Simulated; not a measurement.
An input and the part of its output that reports the observables at the nuclei.

The cell is a Materials Project structure (computed, not necessarily an observed phase), ions relaxed with PBE at fixed cell.

```yaml
crystal:
  lattice:
    - [5.212203, 0.0, 0.0]
    - [0.0, 8.690619, 0.0]
    - [-4.086661, 0.0, 7.535996]
  atoms:
    - { symbol: Mg, position: [0.0, 0.0, 0.0] }
    - { symbol: Mg, position: [0.0, 0.5, 0.5] }
    - { symbol: H, position: [0.5612214523, 0.9862373678, 0.3461822348] }
    - { symbol: H, position: [0.4387785477, 0.4862373678, 0.1538177652] }
    - { symbol: H, position: [0.4387785477, 0.0137626322, 0.6538177652] }
    - { symbol: H, position: [0.5612214523, 0.5137626322, 0.8461822348] }
    - { symbol: Se, position: [0.3346368936, 0.8185924561, 0.785143932] }
    - { symbol: Se, position: [0.6653631064, 0.3185924561, 0.714856068] }
    - { symbol: Se, position: [0.3346368936, 0.6814075439, 0.285143932] }
    - { symbol: Se, position: [0.6653631064, 0.1814075439, 0.214856068] }
    - { symbol: O, position: [0.6898521109, 0.0802125761, 0.3970611474] }
    - { symbol: O, position: [0.3101478891, 0.5802125761, 0.1029388526] }
    - { symbol: O, position: [0.3436152592, 0.3514004996, 0.5432256921] }
    - { symbol: O, position: [0.6563847408, 0.8514004996, 0.9567743079] }
    - { symbol: O, position: [0.6563847408, 0.6485995004, 0.4567743079] }
    - { symbol: O, position: [0.3436152592, 0.1485995004, 0.0432256921] }
    - { symbol: O, position: [0.9405008156, 0.3679661262, 0.6837488188] }
    - { symbol: O, position: [0.0594991844, 0.8679661262, 0.8162511812] }
    - { symbol: O, position: [0.0594991844, 0.6320338738, 0.3162511812] }
    - { symbol: O, position: [0.9405008156, 0.1320338738, 0.1837488188] }
    - { symbol: O, position: [0.6960031835, 0.1365930578, 0.7799782116] }
    - { symbol: O, position: [0.3039968165, 0.6365930578, 0.7200217884] }
    - { symbol: O, position: [0.3039968165, 0.8634069422, 0.2200217884] }
    - { symbol: O, position: [0.6960031835, 0.3634069422, 0.2799782116] }
    - { symbol: O, position: [0.6898521109, 0.4197874239, 0.8970611474] }
    - { symbol: O, position: [0.3101478891, 0.9197874239, 0.6029388526] }
kpoints:
  mp_grid: { grid: [5, 3, 3] }
scf:
  occupations: { method: fermi_dirac, width: 0.02 }
hamiltonian:
  xc: r2scan
  pseudopotentials: { kind: paw }
output:
  forces: true
  stress: true
  populations: true
  efg:
    quadrupole_moments_barn: { Mg: 0.1994, H: 0.00285783, O: -0.02558 }
    contact_densities: true
```

```sh
dft run input.yaml --threads 1 --pin off --max-ram 3072MiB --backend cpu --events-out ev --progress --plain --runs-dir out
```

Of the output, the block on the nuclei alone is shown; the set-up, the SCF iterations, energies, forces and stress are cut. One atom of each set with nearly equal values is shown.

```
--- PAW observables at the nuclei: V_zz in 10²¹ V/m², potentials from the cell's mean, atoms counted from 1 ---
  atom   1  Mg V_zz =    +0.712794   η = 0.2764   by run symmetry: allowed   C_q = +3.4367 MHz
            electrostatic potential = -1099.311684 V   contact ρ = 7780.674664 e/Å³
  atom   3  H  V_zz =    +2.501264   η = 0.2183   by run symmetry: allowed   C_q = +0.1728 MHz
            electrostatic potential = -35.104329 V   contact ρ = 2.579934 e/Å³
  atom   7  Se V_zz =    +7.020654   η = 0.3878   by run symmetry: allowed
            electrostatic potential = -4700.738979 V   contact ρ = 262626.105761 e/Å³
  atom  11  O  V_zz =   -16.212517   η = 0.9775   by run symmetry: allowed   C_q = +10.0278 MHz
            electrostatic potential = -617.029275 V   contact ρ = 2153.954745 e/Å³
  atom  13  O  V_zz =   +18.803871   η = 0.1511   by run symmetry: allowed   C_q = -11.6306 MHz
            electrostatic potential = -617.796007 V   contact ρ = 2154.509229 e/Å³
  atom  17  O  V_zz =   +18.913469   η = 0.0416   by run symmetry: allowed   C_q = -11.6984 MHz
            electrostatic potential = -617.891009 V   contact ρ = 2154.503150 e/Å³
  atom  21  O  V_zz =   +18.575775   η = 0.2446   by run symmetry: allowed   C_q = -11.4895 MHz
            electrostatic potential = -617.613801 V   contact ρ = 2153.705678 e/Å³
```

Hardware: 1 thread of Arm Neoverse V2 (aarch64; 8 cores open to the job, memory cap 3.0 GiB, no GPU), a shared host with a load of 0.2 a core. Wall time 1.8 min, CPU time 1.8 min, peak memory 1.5 GiB.

At this cell the principal stresses reach 5 GPa in size with r2SCAN, which can matter for small gradients. The largest force is 0.7 eV/Å, so the atoms aren't at the calculated equilibrium and relaxing them would move these values.
